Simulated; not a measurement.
These are results of DFT PBE, scalar-relativistic, plane waves, PAW, not measurements. Each cell gets a short relaxation within its symmetry: 420 eV, a coarse mesh through Γ, smearing of 0.2 eV, at most 16 steps to 0.08 eV/Å and 0.8 GPa. No spin polarisation. Energies are free energies per atom, good to about 0.1 eV/atom between metallic cells, end volumes are rough, and groups of ends are read at 0.1 Å.

Two unrelaxed guesses for MgZnS:

A.

```xyz
3
Lattice="3.6892 0.0000 0.0000 0.0000 3.7146 0.0000 0.0000 0.0000 3.7430" Properties=species:S:1:pos:R:3 pbc="T T T"
Mg    0.0000    0.0000    0.0000
Zn    1.8446    1.8573    1.8715
S     1.8446    1.8573    0.0000
```

B.

```xyz
6
Lattice="3.7000 0.0000 0.0000 0.0000 3.7000 0.0000 0.0000 0.0000 7.6700" Properties=species:S:1:pos:R:3 pbc="T T T"
Mg    0.0000    1.8500    5.2156
Mg    1.8500    0.0000    2.4544
Zn    1.8500    1.8500    0.0000
Zn    0.0000    0.0000    0.0000
S     0.0000    1.8500    2.6078
S     1.8500    0.0000    5.0622
```

Question: Does the order of the two change on relaxation?

Answer: As given, B is lower by 1.36 eV/atom. Relaxed, B is lower by 0.30 eV/atom, so the order holds. A goes from Pmmm at 17.1 Å³/atom to P4/mmm at 22.0 Å³/atom and gains 1.11 eV/atom. B goes from P4/nmm at 17.5 Å³/atom to P4/nmm at 19.0 Å³/atom and gains 0.05 eV/atom. The closest pair in A goes from Zn–S at 1.87 Å to Mg–S at 2.47 Å. The closest pair in B goes from Mg–S at 2.61 Å to Zn–Zn at 2.58 Å. At the end: counting S atoms around Mg and Zn (those within 1.25 times the shortest such distance or 1.15 times the sum of covalent radii, 1.27 where that leaves under three; the shortest distance is added where it exceeds 1.18 times the sum of covalent radii), A has Mg 4, Zn 2 from 2.7 Å and B has Mg 5, Zn 4 from 3.4 Å.

Run times: of two of the runs behind this (PBE cell relaxation; inputs of 3 to 6 atoms), the shorter took 11 s of wall time and the longer 15 s, on one thread of Intel Xeon 6975P-C (Granite Rapids). Launch command: `dft run input.yaml --threads 1 --pin off --max-ram 2560MiB --backend cpu --events-out ev --progress --plain --runs-dir out`. The hosts were shared, and the program was a development build.
